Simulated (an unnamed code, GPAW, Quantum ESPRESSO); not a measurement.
# CdS: valence-band photoemission, part 2 of 8

Aim: the valence spectrum of CdS from He I to hard X-rays, and which orbitals make each feature. Spin–orbit coupling is left out of the bands throughout.

unnamed code, Quantum ESPRESSO 7.5 and GPAW 26.7.0; DFT, LDA, plane-wave PAW, default files, scalar-relativistic (the session's first sound run).

So far, gap on the path (eV): step 2 (self-consistent run, DOS and bands) 0.864.

## 3. With PBEsol

This step: DFT, PBEsol, plane-wave PAW, default files, scalar-relativistic (unnamed code).

The run is repeated with PBEsol on the same cell, to see how much the levels hang on the functional.

File input.yaml:

```yaml
crystal:
  lattice:
    - [0.0, 2.9165, 2.9165]
    - [2.9165, 0.0, 2.9165]
    - [2.9165, 2.9165, 0.0]
  atoms:
    - { symbol: Cd, position: [0.0, 0.0, 0.0] }
    - { symbol: S, position: [0.75, 0.75, 0.75] }
kpoints:
  mp_grid: { grid: [8, 8, 8] }
  band_path:
    path:
      - [[0.0, 0.0, 0.0], [-0.5, -0.5, 0.0], [-0.375, -0.375, 0.25]]
      - [[-0.375, 0.0, 0.375], [0.0, 0.0, 0.0], [0.0, 0.0, 0.5], [-0.5, -0.25, 0.25], [-0.5, -0.5, 0.0]]
    npoints: 15
scf:
  occupations: { method: fermi_dirac, width: 0.02 }
  n_extra_bands: 8
hamiltonian:
  xc: pbesol
  pseudopotentials: { kind: paw }
output:
  forces: true
  stress: true
  dos:
    projected: true
    de: 0.05
    e_range: [-28, 12]
    nscf_kmesh: { grid: [14, 14, 14] }
  fatbands: true
```

Started as:

```console
> dft run input.yaml --threads 4 --pin off --max-ram 8192MiB --backend cpu --events-out ev --progress --plain --runs-dir out
```

Numbers of over 12 decimals in the logs are rounded to 6 here.

Output:

```text
[...]
Crystal: 2 atoms, lattice volume = 49.615 Å³
Basis set: ecut = 420 eV, 941 PW (Γ), exchange–correlation on 60×60×60 points (8 copies of the dense FFT grid, shifted against one another)
Bands: 21, of which v1, the nominal top of the filled ones, is band 13 counted from 1 (12 counted from 0)
Symmetry: 24 space group operations
[...]
k-points: 29 of 512 (time reversal used)
[...]
SCF iter   1: F=—  HF=-9070.228195 eV  |F-HF|=—  |Δ(HF+E_count)|=         —  Δρ=5.27e-3  dr2=1.87e-2  ethr=1.77e-3  ⟨swp⟩=5.7  Hψ=3065  notcnv=0
[...]
SCF iter   6: F=-9070.222837 eV  HF=-9070.222837 eV  |F-HF|=8.01e-9  |Δ(HF+E_count)|=   1.41e-7  Δρ=5.23e-6  dr2=8.58e-9  ethr=3.85e-10  ⟨swp⟩=8.3  Hψ=2787  notcnv=0
SCF 1 converged in 6 iterations: F = -9070.222837 eV  dr2 = 8.58e-9
[...]
NSCF: frozen V_eff on 92 k-points
[...]
SCF converged after 6 iterations
Free energy (F): -9070.222837 eV
[...]
Internal energy: -9070.222837 eV  (E = F + TS)
E sigma→0 (E₀):  -9070.222837 eV
Fermi energy:    7.316666 eV
[...]
--- Stress (GPa, compression-positive) ---
       -0.271109      -0.000000      -0.000000
        0.000000      -0.271109       0.000000
       -0.000000       0.000000      -0.271109
  P = ⅓ Tr σ = -0.2711 GPa (-2.711 kbar)
--- Band table (eV; the first three rows and the last of 29) ---
  k-point 0: bands = [... 9 lower, -0.4319, 6.8041, 6.8041, 6.8041, 7.8071, 13.2241, 13.2241, 13.2241, ... 4 higher]
  k-point 1: bands = [... 9 lower, -0.4331, 5.7457, 6.6800, 6.6800, 8.6736, 12.9523, 13.4241, 13.4241, ... 4 higher]
  k-point 2: bands = [... 9 lower, -0.4279, 4.2658, 6.4010, 6.4010, 9.4663, 12.9468, 13.7314, 13.7314, ... 4 higher]
  k-point 28: bands = [... 9 lower, 0.2035, 2.8460, 4.4910, 4.5786, 12.0988, 12.1668, 13.8975, 14.6672, ... 4 higher]
```

Wall time 4.1 s (4 threads of Arm Neoverse V2, shared host); peak memory 0.33 GiB.

Numbers from this step:

```
free energy                                    : -9070.2228 eV
Fermi energy                                   : 7.317 eV
pressure                                       : -0.2711 GPa
gap on the k-mesh                              : 1.003 eV
share of occupied states in no projected shell : 0.0113 of the occupied states in the window
gap on the path                                : 1.003 eV
least direct gap on the path                   : 1.003 eV
```

Electronic bands along the path, in eV, zero at the valence-band maximum; v1 is the highest filled band, c1 the lowest empty one:

```csv
point,v4,v3,v2,v1,c1,c2
Γ,-7.24,0.00,0.00,0.00,1.00,6.42
0.47 of the way,-7.20,-2.19,-0.94,-0.94,3.35,4.81
X,-6.79,-4.01,-1.91,-1.91,3.40,4.25
0.47 of the way,-6.74,-4.00,-2.16,-1.82,3.67,4.51
U,-6.66,-3.99,-2.58,-1.55,4.10,5.35
jump to K,-6.66,-3.99,-2.58,-1.55,4.10,5.35
0.47 of the way,-7.16,-2.97,-1.54,-0.49,3.67,6.03
Γ,-7.24,0.00,0.00,0.00,1.00,6.42
0.47 of the way,-7.23,-2.34,-0.36,-0.36,2.59,6.09
L,-6.86,-4.47,-0.76,-0.76,2.89,6.89
0.47 of the way,-6.75,-4.21,-1.87,-1.18,4.16,5.73
W,-6.60,-3.96,-2.31,-2.23,5.29,5.36
0.53 of the way,-6.70,-3.99,-2.10,-2.05,4.03,4.68
X,-6.79,-4.01,-1.91,-1.91,3.40,4.25
```

Of the projections kept (Cd s, Cd d, S s, S p, not projected), the largest for each band there; the rest of the weight can lie on other orbitals:

```csv
point,v4,v3,v2,v1,c1,c2
Γ,Cd d 1.00,S p 0.90,S p 0.90,S p 0.90,Cd s 0.69,not projected 0.99
X,Cd d 0.89,S p 0.58,S p 0.93,S p 0.93,not projected 0.99,Cd s 0.43
U,Cd d 0.89,S p 0.62,S p 0.90,S p 0.92,not projected 0.73,not projected 0.40
K,Cd d 0.89,S p 0.62,S p 0.90,S p 0.92,not projected 0.73,not projected 0.40
Γ,Cd d 1.00,S p 0.90,S p 0.90,S p 0.90,Cd s 0.69,not projected 0.99
L,Cd d 0.92,S p 0.73,S p 0.90,S p 0.90,Cd s 0.53,not projected 0.98
```

The electronic bands as a text plot (rows in eV, shown from -8.0 to 4.2 only):

```
    4.0 |            +  +++   ++                     +       ++
    3.5 |     ++++++++++        +                   +          ++
    3.0 |                        +           +++++++
    2.5 |   ++                    ++       ++
    2.0 |  +                        +     +
    1.4 | +                          +  ++
    0.9 |+                            ++
    0.4 |
   -0.1 |***                     ***********
   -0.6 | ****                *** ** *  **  ********
   -1.1 |   * ***          ***   *  *              ****
   -1.6 |    *   ***   ****    ** **      *          * **
   -2.1 |     *     *****    **  *         **         ** ********
   -2.6 |      **        ****                           **
   -3.2 |        *             **            *
   -3.7 |         **        ***               *
   -4.2 |           ********                   *** **************
   -4.7 |                                         *
   -5.2 |
   -5.7 |
   -6.2 |
   -6.7 |          ***********                  *****************
   -7.2 |********************************************************
   -7.7 |********************************************************
         Γ           X  U|K            Γ         L        W     X
```

Maxima picked by a test of local sharpness, so broad peaks and shoulders can be missing; peaks within 0.45 eV of a curve's cut are left out. Valence peaks, by row:

```csv
photon energy (eV),binding energy (eV),height (% of the maximum within 13 eV),main shell,its share (%)
21.2,7.383,100,Cd 4d,95.8
21.2,3.933,15.81,S 3p,88.1
21.2,1.283,28.68,S 3p,92.53
40.8,7.383,100,Cd 4d,99.81
1487,11.93,8.634,S 3s,72.3
1487,7.383,100,Cd 4d,99.3
1487,3.933,4.172,Cd 4d,44.69
9252,11.93,30.4,S 3s,84.57
9252,7.333,100,Cd 4d,97.75
9252,3.933,12.78,Cd 5s,70.35
```

Spectra as before, but with a recipe of its own (widths, and in some runs the light), which changes peak heights and what is resolved: Gaussian 0.3 eV, Lorentzian 0.2 eV plus 0.05 times the binding energy, unpolarised light, analyser at 54.7°, Fermi edge at 77 K; some photon energies differ too.

The two runs compared:

```csv
quantity,this run,base run,difference
gap on the path (eV),1.003,0.8639,0.139
least direct gap on the path (eV),1.003,0.8639,0.139
gap on the k-mesh (eV),1.0030,0.86388,0.139
```

One result that differs is the gap on the k-mesh, 1.00 eV against 0.864 eV.

At this level the gap is 1.00 eV on the path.

## 4. Another volume

This step: DFT, LDA, plane-wave PAW, default files, scalar-relativistic (unnamed code).

A changed volume shows how band widths and levels follow the bond length.

The cell differs from the one that the last finished run ended in (a 4.125 → 4.232 Å, b 4.125 → 4.232 Å, c 4.125 → 4.232 Å).

Changes to input.yaml since step 3:

```diff
@@ -2,5 +2,5 @@
   lattice:
-    - [0.0, 2.9165, 2.9165]
-    - [2.9165, 0.0, 2.9165]
-    - [2.9165, 2.9165, 0.0]
+    - [0.0, 2.9922869091, 2.9922869091]
+    - [2.9922869091, 0.0, 2.9922869091]
+    - [2.9922869091, 2.9922869091, 0.0]
   atoms:
@@ -19,3 +19,3 @@
 hamiltonian:
-  xc: pbesol
+  xc: lda
   pseudopotentials: { kind: paw }
```

Output:

```text
[...]
Crystal: 2 atoms, lattice volume = 53.585 Å³
Basis set: ecut = 420 eV, 1067 PW (Γ)
Bands: 21, of which v1, the nominal top of the filled ones, is band 13 counted from 1 (12 counted from 0)
Symmetry: 24 space group operations
[...]
k-points: 29 of 512 (time reversal used)
[...]
SCF iter   1: F=—  HF=-8988.533639 eV  |F-HF|=—  |Δ(HF+E_count)|=         —  Δρ=8.41e-3  dr2=4.15e-2  ethr=1.77e-3  ⟨swp⟩=5.8  Hψ=3006  notcnv=0
[...]
SCF iter   7: F=-8988.520402 eV  HF=-8988.520402 eV  |F-HF|=7.08e-10  |Δ(HF+E_count)|=   4.07e-8  Δρ=2.51e-6  dr2=1.44e-9  ethr=3.85e-10  ⟨swp⟩=8.5  Hψ=2536  notcnv=0
SCF 1 converged in 7 iterations: F = -8988.520402 eV  dr2 = 1.44e-9
[...]
SCF converged after 7 iterations
Free energy (F): -8988.520402 eV
[...]
Internal energy: -8988.520402 eV  (E = F + TS)
E sigma→0 (E₀):  -8988.520402 eV
Fermi energy:    5.945036 eV
[...]
--- Stress (GPa, compression-positive) ---
       -6.061254       0.000000      -0.000000
        0.000000      -6.061254       0.000000
       -0.000000       0.000000      -6.061254
  P = ⅓ Tr σ = -6.0613 GPa (-60.613 kbar)
--- Band table (eV; the first three rows and the last of 29) ---
  k-point 0: bands = [... 9 lower, -1.5315, 5.5851, 5.5851, 5.5851, 6.2825, 11.9250, 11.9250, 11.9250, ... 4 higher]
  k-point 1: bands = [... 9 lower, -1.5323, 4.5314, 5.4775, 5.4775, 7.1804, 11.6249, 12.1059, 12.1059, ... 4 higher]
  k-point 2: bands = [... 9 lower, -1.5281, 3.1808, 5.2350, 5.2350, 7.9644, 11.5437, 12.3933, 12.3933, ... 4 higher]
  k-point 28: bands = [... 9 lower, -1.0101, 1.9267, 3.5785, 3.6053, 10.5090, 10.8186, 12.4132, 13.3707, ... 4 higher]
```

The job ended after 4.2 s (4 threads; peak memory 0.33 GiB).

Numbers from this step:

```
free energy                                    : -8988.5204 eV
Fermi energy                                   : 5.945 eV
pressure                                       : -6.061 GPa
gap on the k-mesh                              : 0.6974 eV
share of occupied states in no projected shell : 0.0112 of the occupied states in the window
gap on the path                                : 0.6974 eV
least direct gap on the path                   : 0.6974 eV
```

Electronic bands along the path, in eV, zero at the valence-band maximum; v1 is the highest filled band, c1 the lowest empty one:

```csv
point,v4,v3,v2,v1,c1,c2
Γ,-7.12,0.00,0.00,0.00,0.70,6.34
0.53 of the way,-7.08,-2.44,-0.99,-0.99,3.32,4.50
X,-6.74,-3.73,-1.67,-1.67,3.43,4.04
0.47 of the way,-6.70,-3.72,-1.89,-1.59,3.67,4.28
U,-6.64,-3.69,-2.27,-1.35,3.99,5.08
jump to K,-6.64,-3.69,-2.27,-1.35,3.99,5.08
0.47 of the way,-7.05,-2.81,-1.35,-0.43,3.31,5.84
Γ,-7.12,0.00,0.00,0.00,0.70,6.34
0.47 of the way,-7.11,-2.23,-0.32,-0.32,2.31,5.92
L,-6.80,-4.07,-0.66,-0.66,2.64,6.80
0.47 of the way,-6.71,-3.85,-1.68,-1.03,3.83,5.69
W,-6.59,-3.66,-2.01,-1.98,4.92,5.23
0.47 of the way,-6.66,-3.69,-1.86,-1.84,4.18,4.49
X,-6.74,-3.73,-1.67,-1.67,3.43,4.04
```

Of the projections kept (Cd s, Cd d, S s, S p, not projected), the largest for each band there; the rest of the weight can lie on other orbitals:

```csv
point,v4,v3,v2,v1,c1,c2
Γ,Cd d 1.00,S p 0.92,S p 0.92,S p 0.92,Cd s 0.71,not projected 0.99
X,Cd d 0.90,S p 0.57,S p 0.93,S p 0.93,not projected 0.99,Cd s 0.45
U,Cd d 0.90,S p 0.60,S p 0.91,S p 0.92,not projected 0.60,not projected 0.48
K,Cd d 0.90,S p 0.60,S p 0.91,S p 0.92,not projected 0.60,not projected 0.48
Γ,Cd d 1.00,S p 0.92,S p 0.92,S p 0.92,Cd s 0.71,not projected 0.99
L,Cd d 0.93,S p 0.71,S p 0.92,S p 0.92,Cd s 0.53,not projected 0.98
```

The electronic bands as a text plot (rows in eV, shown from -8.0 to 4.0 only):

```
    3.8 |        ++  + +++   +++                     +        ++
    3.3 |     +++  ++++         +                   +           +
    2.8 |                        +            ++++++
    2.3 |    +                    +        +++
    1.8 |  ++                      ++     +
    1.3 | +                          +  ++
    0.8 |+                            ++
    0.3 |
   -0.2 |****                   **************
   -0.7 | ** **             **** **  *   *    ********
   -1.2 |   *  ****      ***    *  **               * **
   -1.7 |    *     ******     **  *       **         ************
   -2.2 |     **        ******   *          *           ****
   -2.7 |       *               *            *
   -3.2 |        **          ***              *
   -3.7 |          **********                  **    ************
   -4.2 |                                        ****
   -4.7 |
   -5.2 |
   -5.7 |
   -6.2 |
   -6.7 |         **************               ******************
   -7.2 |********************************************************
   -7.7 |*                            ***
         Γ           X  U|K            Γ         L        W     X
```

The DOS has structure finer than the step of the table below, so its rows give means over 1 eV, whole bins alone (the curve runs from -13.4 to 11.9 eV). Peaks (eV: height): total -11.5: 9.52, -7.3: 20.4, -7.1: 30.3, -3.7: 4.47; Cd 4d -7.3: 19.3, -7.1: 30.1; S 3p -7.4: 1.11, -3.7: 2.78, -1.6: 2.25, 4.1: 0.386; S 3s -11.5: 8.25; Cd 5s -11.5: 0.459, -3.7: 1.52, 4.1: 0.638.

* holds the states left over by the projection beside any projected weight of its own. The DOS by E, zero at the valence-band maximum; means over each step; values in states/eV/cell:

```csv
E (eV),total,Cd 4d,S 3p,S 3s,Cd 5s,Cd 5p*
-12,1.26,0.0758,0.00111,1.04,0.134,0.00430
-11,0.743,0.0647,3.2e-4,0.651,0.0234,0.00340
-10,0,0,0,0,0,0
-9,0,0,0,0,0,0
-8,0.187,0.175,0.0113,4.1e-5,2.5e-4,1.7e-4
-7,9.81,9.40,0.259,0.107,0.0419,0.0107
-6,0,0,0,0,0,0
-5,0,0,0,0,0,0
-4,1.08,0.0239,0.681,0.0188,0.345,0.0118
-3,0.670,0.0379,0.406,0.0398,0.175,0.0111
-2,1.55,0.0682,1.33,0.0211,0.0587,0.0705
-1,2.32,0.116,2.09,0.00881,0.0248,0.0896
0,0.374,0.0237,0.340,5.3e-4,0.00128,0.00872
1,0.0125,1.2e-4,0.00301,0.00240,0.00687,1.4e-4
2,0.115,6.6e-4,0.0329,0.0162,0.0607,0.00445
3,0.616,0.00125,0.162,0.0473,0.320,0.0866
4,1.34,0.00286,0.302,0.0313,0.508,0.491
5,1.02,0.00196,0.135,0.00212,0.153,0.730
6,1.00,0.00172,0.0487,0.00125,0.0287,0.923
7,2.31,0.00259,0.0672,0.00157,0.0401,2.20
8,1.22,0.00153,0.0319,6.3e-4,0.0243,1.17
9,0.758,6.5e-4,0.0165,4.0e-4,0.0117,0.729
10,1.45,9.0e-4,0.0183,6.8e-4,0.00950,1.42
11,0.929,4.0e-4,0.00232,6.2e-4,0.00295,0.923
```

Maxima picked by a test of local sharpness, so broad peaks and shoulders can be missing; peaks within 0.45 eV of a curve's cut are left out. Valence peaks, by row:

```csv
photon energy (eV),binding energy (eV),height (% of the maximum within 13 eV),main shell,its share (%)
21.2,7.234,100,Cd 4d,90.26
21.2,3.634,45.03,S 3p,97.13
21.2,0.9845,75.1,S 3p,97.62
40.8,7.234,100,Cd 4d,99.83
1487,11.53,9.918,S 3s,79.78
1487,7.234,100,Cd 4d,99.39
2150,11.53,12.24,S 3s,82.56
2150,7.234,100,Cd 4d,99.32
2150,3.634,4.466,Cd 5s,42.67
8048,11.53,41.98,S 3s,88.78
8048,7.184,100,Cd 4d,97.59
8048,3.634,18.06,Cd 5s,82.28
```

Spectra as before, but with a recipe of its own (widths, and in some runs the light), which changes peak heights and what is resolved: Gaussian 0.15 eV, Lorentzian 0.1 eV plus 0.05 times the binding energy, linear light, analyser at 0°, Fermi edge at 300 K; some photon energies differ too.

Side by side:

```csv
quantity,this run,base run,difference
gap on the path (eV),0.6974,0.8639,-0.166
least direct gap on the path (eV),0.6974,0.8639,-0.166
gap on the k-mesh (eV),0.69741,0.86388,-0.166
```

The two runs differ clearly in the gap on the path: 0.697 eV against 0.864 eV.

[end of part 2 of 8]

[Logs are printed without paths, hosts, clocks, repeated set-up lines and the standing remarks that a program may print on its own settings, such as how far it seeks lower states.]

[Hosts, paths, dates, database ids (printed as entryN), source tags and the programs' standing remarks are cut or masked in the printed files.]

[Maps of the electrostatic potential energy from the unnamed code leave out the sawtooth potential of an applied field or a dipole correction, so their vacuum need not be flat; work functions include it.]

[Peak lists hold at most the 14 tallest peaks of each spectrum; further lines can be left out.]
